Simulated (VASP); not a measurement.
VASP 6.6.1 run: RbCl

INCAR

```
SIGMA = 0.01
IBRION = -1
ALGO = Normal
LCHARG = .FALSE.
EDIFF = 1E-7
NELM = 60
ISIF = 2
LWAVE = .FALSE.
LREAL = .FALSE.
LASPH = .TRUE.
NSW = 0
NBANDS = 7
ISMEAR = 0
ENCUT = 520
METAGGA = R2SCAN
PREC = Accurate
```

KPOINTS

```
KPOINTS created by Atomic Simulation Environment
0
Gamma
6 6 6
0 0 0
```

POSCAR

```
Rb Cl
 1.0000000000000000
     0.0000000000000000    3.3058128383003114    3.3058128383003114
     3.3058128383003114    0.0000000000000000    3.3058128383003114
     3.3058128383003114    3.3058128383003114    0.0000000000000000
 Rb  Cl
   1   1
Cartesian
 -0.0000000000000000 -0.0000000000000000  0.0000000000000000
  3.3058128383003109  3.3058128383003109  3.3058128383003109
```

The recommended PBE PAW datasets give the neutral cell 16 valence electrons.

Command

```
mpirun -np 1 vasp_std
```

Standard output (part)

```
POSCAR found type information on POSCAR RbCl
 POSCAR found :  2 types and       2 ions
 LDA part: xc-table for (None), standard interpolation
|     EEEEEEE  RRRRRR   RRRRRR   OOOOOOO  RRRRRR      ###     ###     ###     |
|     E        R     R  R     R  O     O  R     R     ###     ###     ###     |
|     E        R     R  R     R  O     O  R     R     ###     ###     ###     |
|     EEEEE    RRRRRR   RRRRRR   O     O  RRRRRR       #       #       #      |
|     E        R    R   R    R   O     O  R    R      ###     ###     ###     |
|     EEEEEEE  R     R  R     R  OOOOOOO  R     R     ###     ###     ###     |
|     The number of bands is not sufficient to hold all electrons. I am       |
|     sorry, but this calculation does not make sense. If you want to         |
|     calculate only selected states, you need to set either EFERMI or        |
|     EREF. EREF specifies around which energy states are supposed to be      |
|     calculated.                                                             |
|     I found NBANDS = 7, NELECT = 16.                                        |
|       ---->  I REFUSE TO CONTINUE WITH THIS SICK JOB ... BYE!!! <----       |
```

VASP stopped before the first electronic step.

The fault: too few bands.

The run took about 0.9 s on one core of a shared host (Intel Xeon Platinum 8488C).
